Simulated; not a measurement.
Theory: DFT PBE, scalar-relativistic, plane waves, PAW. Settings: cutoff 420 eV, Γ-centred meshes spaced at most about 0.3 Å⁻¹, and about 0.25 Å⁻¹ or finer for metals (2π included), Gaussian smearing. No spin polarisation.

Temperature and zero-point effects are left out.

Two relaxed structures of Tl2Zn:

A.

Space group I4/mmm (No. 139). a = 4.954 Å, b = 4.954 Å, c = 6.937 Å, α = 90.00°, β = 90.00°, γ = 90.00°
```json
{"atom": "Zn", "site": "2a", "symmetry": "4/mmm", "x": "0.0000", "y": "0.0000", "z": "0.0000"}
{"atom": "Tl", "site": "4d", "symmetry": "-4m2", "x": "0.5000", "y": "0.0000", "z": "0.2500"}
```

B.

Space group P-1 (No. 2). a = 5.654 Å, b = 7.063 Å, c = 8.621 Å, α = 107.57°, β = 101.71°, γ = 91.50°
```csv
atom,site,symmetry,x,y,z
Zn,2i,1,0.9166,0.1623,0.4728
Zn,2i,1,0.7741,0.5026,0.4286
Tl,2i,1,0.3683,0.0952,0.3385
Tl,2i,1,0.2964,0.5417,0.2350
Tl,2i,1,0.7787,0.7598,0.1665
Tl,2i,1,0.7924,0.2059,0.0867
```

Problem. Which is lower in energy, and by how much?

Solution. B is lower, by 64 meV/atom. A has space group I4/mmm (No. 139), 28.4 Å³/atom and no gap on its mesh; B has space group P-1 (No. 2), 26.7 Å³/atom and no gap. Counting all near atoms (those within 1.25 times the shortest distance at each site; a plus sign parts nearer from farther groups; a slash parts the counts of unlike sites), A has Tl 4+6, Zn 8 and B has Tl 8/10/11/12, Zn 7/3+5. The denser one is the lower, and pressure would at first widen the difference. Even the lower one lies +0.07 eV/atom against the reference forms of the elements (uncorrected), so neither is stable at this level. In A, Zn has 8 Tl at 3.02 Å; around Tl lie 4 Zn at 3.02 Å and 6 Tl at 3.47–3.50 Å. In B, Zn on its first site is surrounded by 3 Zn at 2.64–2.71 Å and 7 Tl at 3.00–3.37 Å; Zn on its second site has 3 Zn at 2.61–2.71 Å and 6 Tl at 2.94–3.42 Å; Tl on its first site has 5 Zn at 3.00–3.42 Å and 9 Tl at 3.53–3.86 Å; 3 more sites not described. Origin: A, invented; B, invented, then shaken at random and relaxed again.

Spin–orbit coupling, which can matter for Tl, is left out. Cells relaxed within their symmetry can be saddle points.
